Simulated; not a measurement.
# A series in volume scale on Ni

Plane-wave DFT, scalar-relativistic PAW made under PBE with cores redone for the functional, no dispersion; the given relaxed cell is scaled uniformly, energy at zero smearing counts from the unscaled cell, pressure at the given Fermi-Dirac smearing is positive in compression. The results are calculated, by an electronic-structure code.

The cell before it is scaled or strained (space group P6_3/mmc, No. 194):
```
cell vectors (Å)
   2.5126     0.0000     0.0000
  -1.2563     2.1760     0.0000
   0.0000     0.0000     8.2233
atoms (fractions of the cell vectors)
Ni  0.00000  1.00000  1.00000
Ni  0.00000  1.00000  0.50000
Ni  0.33333  0.66667  0.25000
Ni  0.66667  0.33333  0.75000
```

Settings of every row: spin polarised yes; functional RPBE; wave cutoff 420 eV; smearing width 0.05 eV; k mesh 16x16x5.

Atom:
```
element  starting moment (Bohr magneton)
     Ni                              0.7
     Ni                              0.7
     Ni                             0.71
     Ni                             0.71
```

Limits: search for a lower magnetic state is off; the cell comes from a prototype or a list of computed structures and needn't be the stable phase.

```
row  volume scale  V (Å³/atom)  energy change per atom (meV)  pressure (GPa)  largest site moment (Bohr magneton)
  1          0.88        9.891                        111.39           30.74                                 0.64
  2          0.92       10.341                         44.41           17.85                                 0.65
  3          0.96        10.79                          9.59            7.72                                 0.67
  4          1.04        11.69                         10.11           -6.47                                 0.72
  5          1.08       12.139                             ?               ?                                    ?
  6          1.12       12.589                         73.45          -15.26                                 0.76
```

Question: what energy change per atom and pressure should row 5 give?

Worked fit of energy change per atom. Take u = (V_r/V)^(2/3) − 1 with V_r = 10.79 Å³ an atom, which is twice the finite (Eulerian) strain; such expansions in the strain, on which the Birch-Murnaghan equation of state is built, carry the rest volume and the bulk modulus. The shown rows have u = 0.05971, 0.02874, 0, -0.05201, -0.09769. Least squares give energy change per atom = 10.114 + 797.65 × u + 14858.4 × u² meV; a straight line predicts inner rows, each left out in turn, worse (root mean square 42 against 1.7 meV). The rows lie off it by 0.67, -0.90, -0.52, 1.29, -0.54 (root mean square 0.83 meV). The withheld row has u = -0.07553, so the fit gives 10.114 + 797.65 × (-0.07553) + 14858.4 × (-0.07553)² = 34.63 meV.

The calculation gave 35.66 meV. The fit lies 1.03 meV (2.9 % of the value, 1 % of the column's range) below it; its largest miss of a shown row is 1.29 meV.

Worked fit of pressure. Take u = (V_r/V)^(2/3) − 1 with V_r = 10.79 Å³ an atom, which is twice the finite (Eulerian) strain; such expansions in the strain, on which the Birch-Murnaghan equation of state is built, carry the rest volume and the bulk modulus. The shown rows have u = 0.05971, 0.02874, 0, -0.05201, -0.09769. Least squares give pressure = 7.805 + 326.7 × u + 935.5 × u² GPa; a straight line predicts inner rows, each left out in turn, worse (root mean square 2.6 against 0.24 GPa). The rows lie off it by 0.09, -0.12, -0.08, 0.19, -0.08 (root mean square 0.12 GPa). The withheld row has u = -0.07553, so the fit gives 7.805 + 326.7 × (-0.07553) + 935.5 × (-0.07553)² = -11.53 GPa.

The calculation gave -11.39 GPa. The fit lies 0.14 GPa (1.2 % of the value, 0.3 % of the column's range) below it; its largest miss of a shown row is 0.19 GPa.

The other values of row 5: largest site moment 0.74 Bohr magneton.

Time and hardware: 7 timed runs behind this (RPBE equation of state; inputs of 4 atoms) needed 15 to 21 s of wall time each (median 17 s), on 2 threads (processor not recorded). The program was a development build.
